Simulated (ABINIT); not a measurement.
WC:

```xyz
2
Lattice="1.6403 -2.1180 0.0000 1.6403 2.1180 0.0000 0.0000 0.0000 4.3094" Properties=species:S:1:pos:R:3 pbc="T T T"
W     1.6403    0.0000    2.1547
C     0.0000    0.0000    0.0000
```

The cell was built by a generator and needn't be a form met in nature.

| Item | Value |
| --- | --- |
| Program | ABINIT 10.8.3 (patched build) |
| Task | single point |
| Functional | PBE |
| Potentials or basis | JTH PAW PBE v2.0 |
| Cutoff | 517 eV |
| k mesh | 10 × 10 × 6 |
| Occupations | fermi-dirac, width 0.05 eV |
| Spin | no spin polarisation |

On this cell: pressure -32.3 GPa; largest force under 0.003 eV/Å; band gap on the k mesh none (metal or under the smearing width).

The same run follows on a disturbed copy (atoms moved at random, drawn with an rms of 0.05 Å):

```
W C
1.0
     1.64035   -2.11804    0.00000
     1.64035    2.11804    0.00000
     0.00000    0.00000    4.30942
W C
1 1
Direct
  0.51482 0.52270 0.49389
  0.99651 0.00720 0.99038
```

Task: What does the disturbed cell give?

Result: The energy (extrapolated to zero smearing) moves by -3.3 meV/atom; pressure -32.3 GPa; largest force 0.226 eV/Å; band gap on the k mesh none (metal or under the smearing width).

Forces in eV/Å, atoms in the order of the input:
```
W    0.189 -0.017  0.122
C   -0.189  0.017 -0.122
```

Stress tensor (GPa, compression positive):
```
-35.21   0.00   0.02
  0.00  -2.62   0.00
  0.02   0.00 -58.94
```

The energy falls, though the first cell shows no forces: that form is unstable against this distortion, unless noise or another electronic state is at work.

Caveats: the pressure on the cell as given is tens of GPa (some runs); the cell as given lies far from equilibrium (some runs).

Of two timed runs behind this (PBE single point; inputs of 2 atoms), the shorter took 35 s of wall time and the longer 76 s, on one thread of Arm Neoverse V1. Launch command: `abinit run.abi > log 2>&1`. The hosts were shared with other jobs.
